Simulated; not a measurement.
NaScSe2 (NaFeO2-type structure)

Computed with an electronic-structure code (plane waves, PAW, 420 eV cutoff): PBE, scalar-relativistic, no spin polarisation, Γ-centred 10×10×10 mesh, 0.05 eV Gaussian smearing; PAW files: the program's generated set soft_2.

```xyz
4
Lattice="1.9703 1.1376 6.9617 -1.9703 1.1376 6.9617 0.0000 -2.2752 6.9617" Properties=species:S:1:pos:R:3 pbc="T T T"
Na    0.0000    0.0000   10.4426
Sc    0.0000    0.0000    0.0000
Se    0.0000    0.0000    5.4446
Se    0.0000    0.0000   15.4405
```

The compound is reported in the structure type of the start.

The run above is the reference. The same cell was run again with other input settings; several of them aren't fit for production, so the rows show the settings' effect and aren't properties of the material.

| keys changed | outcome | ΔE (meV/atom) | P (GPa) | gap on the mesh (eV) | cell moment (μB) | largest force component (eV/Å) | SCF iterations | rough core-seconds | new warnings |
| --- | --- | --- | --- | --- | --- | --- | --- | --- | --- |
| none (reference) | converged | 0.0 | 0.0 | 1.29 | – | 0.000 | – | – | – |
| kpoints.mp_grid.grid: [10, 10, 10] → [8, 8, 8]; hamiltonian.hubbard: {"sites": [{"species": "Sc", "l": "d", "u_eff": 1.0}], "double_counting": "amf"}; kpoints.mp_grid.shift: [0.5, 0.5, 0.5] | converged | – | 0.0 | 1.38 | – | 0.004 | 10 | 14 | – |
| basis.ecutwfc: 420 → "36.7 Ry"; scf.convergence.dr2_threshold: 1e-11 | converged | -0.4 | 0.0 | 1.29 | – | 0.001 | 10 | 27 | – |
| scf.n_extra_bands: 1 | converged | 0.0 | 0.0 | 1.29 | – | 0.000 | 6 | 21 | – |
| scf.lower_state_search: "off"; scf.occupations.width: 0.05 → null; scf.occupations.method: "gaussian" → "tetrahedron_uncorrected" | converged | 0.0 | 0.0 | 1.29 | – | 0.000 | 6 | 15 | band table not solved further |

These changes also left energy (to 0.1 meV/atom), pressure, gap, moment and forces as in the reference: scf.n_extra_bands: 16; scf.mixing.algorithm: "broyden"; scf.mixing.beta: 0.05; scf.initial_density.chi_scale: 0.3 | scf.mixing.algorithm: "broyden"; scf.mixing.beta: 0.1; scf.mixing.ndim: 2; scf.mixing.preconditioner: "kerker".

ΔE is the energy with the smearing extrapolated to zero. It is left out where the change alters the Hamiltonian or the spin treatment. The varied runs start from atomic densities (corrected by the program's trained start where that serves), with the default search for lower states unless a row changes it.

What happens with these changes: scf.n_extra_bands: 16; hamiltonian.pseudopotentials: {"kind": "nc", "accuracy": "standard"}; scf.lower_state_search: "standard"?

outcome converged, P (GPa) -8.0, gap on the mesh (eV) 2.19, largest force component (eV/Å) 0.185, SCF iterations 9, rough core-seconds 17, new warnings cutoff below recommended.

Other pseudopotential files need their own cutoff; where it is too low, pressure and moments show the cutoff and not the files.

2 further runs (cut off, refused for memory, with changed atoms or starts, or in doubt) are left out.

Of the reference: Kohn–Sham gaps of semilocal functionals lie under measured ones, often by a third or more.

Hardware for the timed runs behind this: 2 threads of Arm Neoverse V2. The hosts were shared, and the program was a development build.
